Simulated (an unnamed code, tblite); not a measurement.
AlGaN₂: GFN2-xTB, run from Python

These are simulated results from tblite 0.8.0, not measurements. The cell was built from a prototype and was relaxed with r2SCAN in plane waves (unnamed code). It may be hypothetical. All runs are without spin polarisation.

It is tetragonal, P4/mmm (No. 123); conventional cell a = 2.923 Å, c = 4.137 Å, 8.83 Å³ an atom. Al has 6 N at 2.07 Å; N has 4 Ga at 2.07 Å and 2 Al at 2.07 Å; Ga has 6 N at 2.07 Å; N has 4 Al at 2.07 Å and 2 Ga at 2.07 Å.

tblite solves periodic systems at the zone centre alone, so the script builds a cluster of 3×3×2 conventional cells (72 atoms), which folds in a coarse mesh of k points.

The script, run.py:

```python
import json
from ase import Atoms
from ase.build import make_supercell
from ase.units import Bohr, GPa, Hartree
from tblite.interface import Calculator

atoms = Atoms(['Al', 'N', 'Ga', 'N'],
              cell=[[2.92256498, 0.0, 0.0], [0.0, 2.92256498, 0.0], [0.0, 0.0, 4.13722946]],
              scaled_positions=[[0.0, 0.0, 0.0], [0.0, 0.0, 0.5], [0.5, 0.5, 0.5], [0.5, 0.5, 0.0]],
              pbc=True)
cluster = make_supercell(atoms, [[3, 0, 0], [0, 3, 0], [0, 0, 2]])
calc = Calculator('GFN2-xTB', cluster.numbers, cluster.positions / Bohr, lattice=cluster.cell[:] / Bohr, periodic=cluster.pbc)
calc.set('temperature', 0.02 / Hartree)
calc.set('max-iter', 150)
res = calc.singlepoint()
levels = res.get('orbital-energies') * Hartree
nv = round(res.get('orbital-occupations').sum() / 2)
cells = len(cluster) // len(atoms)
out = {'energy_per_cell': res.get('energy') * Hartree / cells, 'homo': levels[nv - 1], 'lumo': levels[nv],
       'stress': (-res.get('virial') * Hartree / cluster.get_volume() / GPa).tolist(), 'charges': res.get('charges')[:len(atoms)].tolist(), 'electrons': 2 * nv / cells}
json.dump(out, open('results.json', 'w'))
for key, value in out.items():
    print(key, value)
```

Command: `python run.py`.

What it printed:

```
------------------------------------------------------------
  cycle        total energy    energy error   density error
------------------------------------------------------------
      1     -137.4411110543  -1.3812613E+02   4.9866182E-01
      2     -143.3215564967  -5.8804454E+00   3.4188365E-01
      3     -145.6586313753  -2.3370749E+00   3.8020988E-01
      4     -148.5654637264  -2.9068324E+00   2.7991978E-01
      5     -148.9901031273  -4.2463940E-01   1.0140883E-01
      6     -149.4420605777  -4.5195745E-01   4.8674007E-02
      7     -149.4563485804  -1.4288003E-02   1.7747929E-02
      8     -149.4551592197   1.1893607E-03   1.5829711E-02
      9     -149.4575762876  -2.4170679E-03   1.0986673E-02
     10     -149.4636434941  -6.0672065E-03   4.9976353E-03
     11     -149.4641787073  -5.3521325E-04   3.7732246E-03
     12     -149.4637411687   4.3753867E-04   4.2382389E-03
     13     -149.4640578108  -3.1664210E-04   2.5129821E-03
     14     -149.4643145630  -2.5675221E-04   7.4967253E-04
     15     -149.4643165224  -1.9593873E-06   8.2069055E-04
     16     -149.4643470508  -3.0528446E-05   1.1965847E-04
     17     -149.4643475418  -4.9098796E-07   7.0557423E-05
     18     -149.4643475713  -2.9516485E-08   6.4672746E-05
     19     -149.4643475985  -2.7203981E-08   6.3098058E-05
     20     -149.4643475808   1.7716104E-08   6.2706177E-05
     21     -149.4643475779   2.8827856E-09   6.3221901E-05
     22     -149.4643475155   6.2382156E-08   7.2101372E-05
     23     -149.4643475135   2.0885125E-09   7.0951702E-05
     24     -149.4643475760  -6.2555813E-08   5.9114292E-05
     25     -149.4643476580  -8.1940271E-08   3.8862628E-05
     26     -149.4643476582  -2.2771474E-10   3.9123413E-05
     27     -149.4643475799   7.8289446E-08   4.8432231E-05
     28     -149.4643476480  -6.8144544E-08   3.2107068E-05
     29     -149.4643476693  -2.1253186E-08   2.5300752E-05
     30     -149.4643476793  -1.0009671E-08   1.8767587E-05
------------------------------------------------------------

energy_per_cell -225.9517811989843
homo -11.545788822363782
lumo -9.23384004392839
stress [[-12.39724442884095, -1.4080655090252522e-05, -2.2021450141876246e-05], [-1.408065508917392e-05, -12.397244428835986, -2.202145018038139e-05], [-2.202145014181144e-05, -2.2021450180350932e-05, -14.313671310876865]]
charges [0.6241836892240742, -0.3324004051786267, 0.06454890714290568, -0.35681993619493957]
electrons 16.0
```

The cycle table is in hartree for the whole cluster, and the lines after it are in eV (the energy for one cell). The printed stress is in GPa and positive in compression, and the pressure is its mean diagonal.

GFN2-xTB gives a gap of 2.31 eV. On the same cell, plane-wave PBE (unnamed code, 8×8×6 k points and the special points) gives a gap of 1.18 eV and r2SCAN a gap of 1.75 eV; on shared hosts these took about 3 and 8.4 core-seconds on the 4-atom cell. Semilocal gaps usually lie below measured ones. xTB was fitted to molecules, so gaps, charges and pressures of solids can be far off, and the gap also depends on the size of the cluster.

The same script was run on cells scaled at fixed shape and fractional coordinates:

| volume (Å³/atom) | energy (meV/atom) | pressure (GPa, positive in compression) | gap (eV) |
| --- | --- | --- | --- |
| 7.77 | 2.1 | 17.27 | 3.37 |
| 8.30 | -23.4 | -0.84 | 2.81 |
| 8.83 | 0.0 | -13.04 | 2.31 |
| 9.36 | 57.4 | -21.20 | 1.87 |
| 9.89 | 136.6 | -26.66 | 1.47 |

A Birch-Murnaghan fit puts the minimum at 8.28 Å³/atom, 6.3 % below the given cell, with a bulk modulus of 235 GPa at fixed shape.

xTB was fitted mostly to molecules, and a small cluster samples few k points, so gaps, pressures and kinks along a curve can be far from a solid's.
